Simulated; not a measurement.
## From formation energies to a reaction energy: Ga2BAs3

All numbers below come from DFT PBE, scalar-relativistic, plane waves, PAW. Settings: cutoff 420 eV, Γ-centred meshes spaced at most about 0.3 Å⁻¹, and about 0.25 Å⁻¹ or finer for metals (2π included), Gaussian smearing. No spin polarisation.

Formation energies are uncorrected and refer to the elements' standard structures at the same level.

All energies are static (0 K, no zero-point motion). The reference form of As is held partly by dispersion forces, which this level lacks.

A trial structure of Ga2BAs3 (reached from: Ga and B ordered on zinc blende sites; relaxed: space group P3m1 (No. 156), a = 3.848 Å, c = 9.523 Å) has a formation energy of -0.056 eV/atom. At its composition the lowest mixture among the elements and 4 reference phases computed alike (others may be missing) consists of these:

```
       phase             source  ΔE_f (eV/atom)
  As (solid)            element          -0.001
 B6As (R-3m)  Materials Project          -0.174
GaAs (F-43m)                COD          -0.352
```

The lowest database cell of As (-0.001) lies slightly below the reference, hence the non-zero entry.

Problem. Write the balanced decomposition and find its energy per atom, per formula unit and per mole of formula units.

Solution. Balancing Ga, B and As gives 6 Ga2BAs3 → 5 As + B6As + 12 GaAs. The left side holds 36 atoms, and the products take 5/36 (As), 7/36 (B6As) and 24/36 (GaAs) of them. The mixture therefore lies at 5/36 × (-0.001) + 7/36 × (-0.174) + 24/36 × (-0.352) = -0.269 eV/atom. The reaction energy is -0.269 − (-0.056) = -0.213 eV/atom. Times 6 atoms that is -1.278 eV per Ga2BAs3, and times 96.485 it is -123 kJ per mole of Ga2BAs3. Decomposition is downhill, so the trial structure is unstable against this mixture.
